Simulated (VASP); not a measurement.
# Input and output of a VASP r²SCAN single-point calculation on AgBr (strained rocksalt)

INCAR

```
ALGO = Normal
IBRION = -1
ISIF = 2
NELM = 120
LREAL = .FALSE.
NSW = 0
PREC = Accurate
SIGMA = 0.01
LCHARG = .FALSE.
EDIFF = 1E-7
METAGGA = R2SCAN
NBANDS = 16
ENCUT = 520
LWAVE = .FALSE.
ISMEAR = 0
LASPH = .TRUE.
```

KPOINTS

```
KPOINTS created by Atomic Simulation Environment
0
Gamma
8 8 8
0 0 0
```

KPOINTS_OPT

```
special points
7
Reciprocal
0.0000000000 0.0000000000 0.0000000000 1
0.5000000000 0.0000000000 0.5000000000 1
0.6250000000 0.2500000000 0.6250000000 1
0.3750000000 0.3750000000 0.7500000000 1
0.5000000000 0.5000000000 0.5000000000 1
0.5000000000 0.2500000000 0.7500000000 1
0.0000000000 0.0000000000 0.5000000000 1
```

POSCAR

```
Ag Br
 1.0000000000000000
     0.0000000000000000    2.8927333558999999    2.8927333558999999
     2.8493423555000001    0.0000000000000000    2.8927333558999999
     2.8493423555000001    2.8927333558999999    0.0000000000000000
 Ag  Br
   1   1
Cartesian
  0.0000000000000000  0.0000000000000000  0.0000000000000000
  2.8493423555000001  2.8927333558999999  2.8927333558999999
```

VASP ran with the recommended PBE PAW datasets (18 valence electrons in the cell).

Command

```
mpirun -np 1 vasp_std
```

OSZICAR

```
N       E                     dE             d eps       ncg     rms          rms(c)
DAV:   1     0.664648984486E+02    0.66465E+02   -0.84974E+03  1896   0.102E+03
DAV:   2    -0.366243229983E+02   -0.10309E+03   -0.95261E+02  2368   0.219E+02
DAV:   3    -0.402327393512E+02   -0.36084E+01   -0.36006E+01  2312   0.432E+01
DAV:   4    -0.402530911032E+02   -0.20352E-01   -0.20351E-01  2424   0.346E+00
DAV:   5    -0.402533597862E+02   -0.26868E-03   -0.26868E-03  2328   0.396E-01    0.568E+00
DAV:   6    -0.355798737451E+02    0.46735E+01   -0.35528E+00  1888   0.203E+01    0.585E+00
DAV:   7    -0.355242148357E+02    0.55659E-01   -0.14253E-01  2096   0.396E+00    0.365E+00
DAV:   8    -0.355111050586E+02    0.13110E-01   -0.11581E-01  2144   0.392E+00    0.722E-01
DAV:   9    -0.355129999932E+02   -0.18949E-02   -0.54313E-03  2320   0.672E-01    0.427E-01
DAV:  10    -0.355120554942E+02    0.94450E-03   -0.29115E-03  2200   0.648E-01    0.790E-02
DAV:  11    -0.355120896594E+02   -0.34165E-04   -0.37546E-04  2256   0.159E-01    0.458E-02
DAV:  12    -0.355120794669E+02    0.10192E-04   -0.21734E-05  2448   0.644E-02    0.225E-02
DAV:  13    -0.355120779113E+02    0.15555E-05   -0.99807E-06  2256   0.401E-02    0.378E-03
DAV:  14    -0.355120780284E+02   -0.11710E-06   -0.97343E-07  2312   0.958E-03    0.152E-03
DAV:  15    -0.355120780720E+02   -0.43570E-07   -0.31396E-08  1128   0.187E-03
   1 F= -.35512078E+02 E0= -.35512078E+02  d E =-.601903E-24
       N       E                     dE             ncg
DAV:   1     0.267646501738E+04   -0.29729E+04      232
DAV:   2     0.196709147869E+04   -0.70937E+03      280
DAV:   3     0.194380455236E+04   -0.23287E+02      280
DAV:   4     0.194366563867E+04   -0.13891E+00      280
DAV:   5     0.194366347751E+04   -0.21612E-02      296
DAV:   6     0.194366342772E+04   -0.49792E-04      272
DAV:   7     0.194366342632E+04   -0.13956E-05      296
DAV:   8     0.194366342629E+04   -0.32600E-07      224
```

From OUTCAR

```
k-points           NKPTS =     59   k-points in BZ     NKDIM =     59   number of bands    NBANDS=     16

   NELECT =      18.0000    total number of electrons

   dimension x,y,z NGX =    30 NGY =   30 NGZ =   30
   dimension x,y,z NGXF=    60 NGYF=   60 NGZF=   60

  energy-cutoff  :      520.00
  volume of cell :       47.69
      direct lattice vectors                 reciprocal lattice vectors
     0.000000000  2.892733356  2.892733356    -0.175479089  0.172846902  0.172846902
     2.849342356  0.000000000  2.892733356     0.175479089 -0.172846902  0.172846902
     2.849342356  2.892733356  0.000000000     0.175479089  0.172846902 -0.172846902

 k-points in reciprocal lattice and weights: KPOINTS created by Atomic Simulation Env
   0.00000000  0.00000000  0.00000000       0.002
   0.12500000  0.00000000  0.00000000       0.016
   0.25000000  0.00000000  0.00000000       0.016
   0.37500000  0.00000000  0.00000000       0.016
   0.50000000  0.00000000  0.00000000       0.008
   0.12500000  0.12500000  0.00000000       0.008
   0.25000000  0.12500000  0.00000000       0.031
   0.37500000  0.12500000  0.00000000       0.031
   ...

 E-fermi :   3.3333

 k-point     1 :       0.0000    0.0000    0.0000
  band No.  band energies     occupation
      1     -12.3371      2.00000
      2       0.4621      2.00000
      3       0.4621      2.00000
      4       0.4756      2.00000
      5       0.4834      2.00000
      6       0.4934      2.00000
      7       1.1802      2.00000
      8       1.2336      2.00000
      9       1.2336      2.00000
     10       4.4638      0.00000
     11      13.6224      0.00000
     12      13.6224      0.00000
     13      13.6675      0.00000
     14      14.8445      0.00000
     15      15.7223      0.00000
     16      15.7223      0.00000

 k-point     2 :       0.1250    0.0000    0.0000
  band No.  band energies     occupation
      1     -12.2769      2.00000
      2       0.0143      2.00000
      3       0.0472      2.00000
      4       0.0896      2.00000
      5       0.5075      2.00000
      6       0.5227      2.00000
      7       0.9637      2.00000
      8       1.7291      2.00000
      9       1.7296      2.00000
     10       5.2581      0.00000
     11      12.2993      0.00000
     12      13.2773      0.00000
     13      13.4008      0.00000
     14      14.7546      0.00000
     15      14.8354      0.00000
     16      15.2325      0.00000

 k-point     3 :       0.2500    0.0000    0.0000
  band No.  band energies     occupation
      1     -12.1253      2.00000
      2      -0.9264      2.00000
      3      -0.5266      2.00000
      4      -0.4868      2.00000
      5       0.6136      2.00000
      6       0.6207      2.00000
      7       0.9594      2.00000
      8       2.4248      2.00000
      9       2.4653      2.00000
     10       6.6141      0.00000
     11      10.8928      0.00000
     12      11.9804      0.00000
     13      12.1668      0.00000
     14      14.9530      0.00000
     15      15.1839      0.00000
     16      15.1969      0.00000

 k-point     4 :       0.3750    0.0000    0.0000
  band No.  band energies     occupation
      1     -11.9637      2.00000
      2      -1.7465      2.00000
      3      -0.8879      2.00000
      4      -0.8414      2.00000
      5       0.7221      2.00000
      6       0.7238      2.00000
      7       1.0613      2.00000
      8       2.9614      2.00000
      9       3.0413      2.00000
     10       7.3978      0.00000
     11      10.3433      0.00000
     12      10.9196      0.00000
     13      11.0876      0.00000
     14      15.3232      0.00000
     15      16.2249      0.00000
     16      16.2933      0.00000

 k-point     5 :       0.5000    0.0000    0.0000
  band No.  band energies     occupation
      1     -11.8934      2.00000
      2      -2.0502      2.00000
      3      -1.0126      2.00000
      4      -0.9642      2.00000
      5       0.7650      2.00000
      6       0.7706      2.00000
      7       1.1154      2.00000
      8       3.1679      2.00000
      9       3.2657      2.00000
     10       7.4811      0.00000
     11      10.3984      0.00000
     12      10.5265      0.00000
     13      10.6766      0.00000
     14      16.0027      0.00000
     15      17.0005      0.00000
     16      17.1282      0.00000

 k-point     6 :       0.1250    0.1250    0.0000
  band No.  band energies     occupation
      1     -12.2606      2.00000
      2      -0.4146      2.00000
      3       0.3138      2.00000
      4       0.3505      2.00000
      5       0.4242      2.00000
      6       0.4992      2.00000
      7       1.2884      2.00000
      8       1.3393      2.00000
      9       1.5916      2.00000
     10       5.5464      0.00000
     11      12.5074      0.00000
     12      12.5919      0.00000
     13      13.2639      0.00000
     14      13.3376      0.00000
     15      16.5493      0.00000
     16      16.8565      0.00000

 k-point     7 :       0.2500    0.1250    0.0000
  band No.  band energies     occupation
      1     -12.1455      2.00000
      2      -0.9597      2.00000
      3      -0.1715      2.00000
      4      -0.1139      2.00000
      5       0.4960      2.00000
      6       0.6268      2.00000
      7       1.0551      2.00000
      8       1.7281      2.00000
      9       2.2257      2.00000
     10       6.6647      0.00000
     11      10.8647      0.00000
     12      11.6920      0.00000
     13      12.8413      0.00000
     14      13.8474      0.00000
     15      16.3693      0.00000
     16      16.5557      0.00000

 k-point     8 :       0.3750    0.1250    0.0000
  band No.  band energies     occupation
      1     -11.9917      2.00000
      2      -1.4923      2.00000
      3      -0.7611      2.00000
      4      -0.6096      2.00000
      5       0.6149      2.00000
      6       0.7395      2.00000
      7       1.0445      2.00000
      8       2.3558      2.00000
      9       2.7197      2.00000
     10       7.6234      0.00000
     11       9.6168      0.00000
     12      11.3583      0.00000
     13      11.9379      0.00000
     14      14.7425      0.00000
     15      16.5244      0.00000
     16      16.9745      0.00000

 k-point     9 :       0.5000    0.1250    0.0000
  band No.  band energies     occupation
      1     -11.8903      2.00000
      2      -1.8649      2.00000
      3      -0.9689      2.00000
      4      -0.8990      2.00000
      5       0.7247      2.00000
      6       0.7784      2.00000
      7       1.0890      2.00000
      8       2.7577      2.00000
      9       2.9214      2.00000
     10       8.0302      0.00000
     11       9.1077      0.00000
     12      11.1616      0.00000
     13      11.5441      0.00000
     14      15.7000      0.00000
     15      17.1867      0.00000
     16      17.4450      0.00000

 k-point    10 :      -0.3750    0.1250   -0.0000
  band No.  band energies     occupation
      1     -11.9091      2.00000
      2      -1.8248      2.00000
      3      -0.9694      2.00000
      4      -0.8169      2.00000
      5       0.7299      2.00000
      6       0.7563      2.00000
      7       1.0922      2.00000
      8       2.4258      2.00000
      9       3.1956      2.00000
     10       8.0836      0.00000
     11       9.3318      0.00000
     12      10.9911      0.00000
     13      11.3772      0.00000
     14      15.9004      0.00000
     15      16.2589      0.00000
     16      17.5854      0.00000

 k-point    11 :      -0.2500    0.1250    0.0000
  band No.  band energies     occupation
      1     -12.0352      2.00000
      2      -1.3662      2.00000
      3      -0.8009      2.00000
      4      -0.3945      2.00000
      5       0.6317      2.00000
      6       0.6997      2.00000
      7       1.0794      2.00000
      8       1.8939      2.00000
      9       3.0294      2.00000
     10       7.4924      0.00000
     11      10.2321      0.00000
     12      11.2785      0.00000
     13      11.5632      0.00000
     14      14.6696      0.00000
     15      16.2147      0.00000
     16      16.8963      0.00000

 k-point    12 :      -0.1250    0.1250   -0.0000
  band No.  band energies     occupation
      1     -12.1865      2.00000
      2      -0.6606      2.00000
      3      -0.4404      2.00000
      4       0.0726      2.00000
      5       0.5452      2.00000
      6       0.6029      2.00000
      7       1.1702      2.00000
      8       1.4158      2.00000
      9       2.4628      2.00000
     10       6.2438      0.00000
     11      11.6821      0.00000
     12      11.8063      0.00000
     13      12.7760      0.00000
     14      13.9574      0.00000
     15      15.7953      0.00000
     16      16.1745      0.00000

 ...

  Total        0.3136681      0.1521248      0.1521248      0.0000000      0.0000000     -0.0000000
  in kB       10.5387604      5.1111559      5.1111559      0.0000000      0.0000000     -0.0000000
  external PRESSURE =       6.9203574 kB  Pullay stress =       0.0000000 kB

 POSITION                                       TOTAL-FORCE (eV/Angst)
 -----------------------------------------------------------------------------------
      0.00000      0.00000      0.00000         0.000000     -0.000000      0.000000
      2.84934      2.89273      2.89273         0.000000      0.000000     -0.000000
 -----------------------------------------------------------------------------------
    total drift:                               -0.000000      0.000000      0.000000

  FREE ENERGIE OF THE ION-ELECTRON SYSTEM (eV)
  ---------------------------------------------------
  free  energy   TOTEN  =       -35.5120780720 eV

  energy  without entropy=      -35.5120780720  energy(sigma->0) =      -35.51207807
```

| Quantity | Value |
| --- | --- |
| gap between bands v and c | 1.20 eV |
| least direct gap | 3.23 eV |
| pressure | 0.7 GPa |

Band v is the last that the valence electrons fill when counted band by band, and c is the next.

The run took about 85 s on one core of a shared host (Intel Xeon 6975P-C) and held 0.21 GiB at most.
